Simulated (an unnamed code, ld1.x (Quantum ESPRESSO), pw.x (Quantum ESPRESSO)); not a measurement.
# From atom to crystal: TM potential for phosphorus (P)

* Element: P
* Generator: ld1.x (Quantum ESPRESSO) 7.5
* Type: norm-conserving Troullier–Martins (Kleinman–Bylander form)
* Functional: PBE
* Relativity: scalar-relativistic
* Frozen core: [Ne]
* Valence charge: 5
* Reference configuration: 3s2 3p2.75 (charge +0.25)
* Partial waves: 3s (bound): rc 1.25 bohr; 3p (bound): rc 1.60 bohr; 3d channel at -0.1 Ry: rc 1.65 bohr
* Local potential: all-electron potential smoothed inside 1.00 bohr (lloc = -1)
* Core correction: a·sin(br)/r model core, default radius (core density twice the valence density)

Atomic tests: cutoffs needed: 40 Ry and 100 Ry (the cutoffs (Ry, on a coarse ladder) from which the occupation-weighted sum of valence levels, in a spherical-Bessel basis at the reference potential, stays within 10 and 1 mRy of its value at 400 Ry); ghost test: no extra level below or beside the all-electron valence levels (s, p, d, f tested) (spherical-Bessel basis up to 400 Ry, 20 bohr box); largest excitation error: +600 meV (all-electron minus pseudo) for 3s1 3p0, out of 7 test configurations.

Crystal test: fcc P in pw.x 7.5, no spin, 14³ k-points, Fermi–Dirac smearing 0.01 Ry, cutoffs 120/480 Ry. The reference is all-electron LAPW (unnamed code) with the same functional, mesh and smearing; V0 and B0 come from Birch–Murnaghan fits to the pressures at five volumes. Errors are pseudo minus all-electron; Δ is the rms difference of the E(V) curves that follow from these fits, minima aligned, over ±6 % about the mean V0. Mesh and smearing are coarse, so the numbers serve the comparison and aren't converged zero-temperature values; the lattice is a test structure that the element need not adopt.

```
V (Å³/atom)  P all-electron (GPa)  P pseudo (GPa)
     14.029                  3.66            2.08
     14.398                  1.11           -0.37
     14.767                 -1.13           -2.53
     15.136                 -3.12           -4.45
     15.505                 -4.89           -6.17
```

All-electron: a0 = 3.878 Å (V0 = 14.58 Å³/atom), B0 = 88.9 GPa.

Pseudopotential: mean pressure error (GPa): -1.41; a0 (Å): 3.857; a0 error (%): -0.54; B0 error (%): +2.3; Δ (meV/atom): 4.6. This is a poor potential for the solid. The logarithmic derivative shows an extra or strongly shifted pseudo pole above the reference energy (s near -0.00 Ry).

Task: At the middle volume, how do free energy and pressure move when the wave cutoff is lowered (ecutrho kept at four times it)?

Result:

| cutoff (Ry) | shift of F (meV/atom) | shift of P (GPa) |
| --- | --- | --- |
| 54 | +53.7 | -0.79 |
| 72 | +37.2 | -0.35 |
| 96 | +4.8 | -0.37 |

The run at the middle volume (104 k-points, 6 iterations) took about 26 s on one core of a shared host (Neoverse-V1, 32 threads, 247 GiB, load 22).
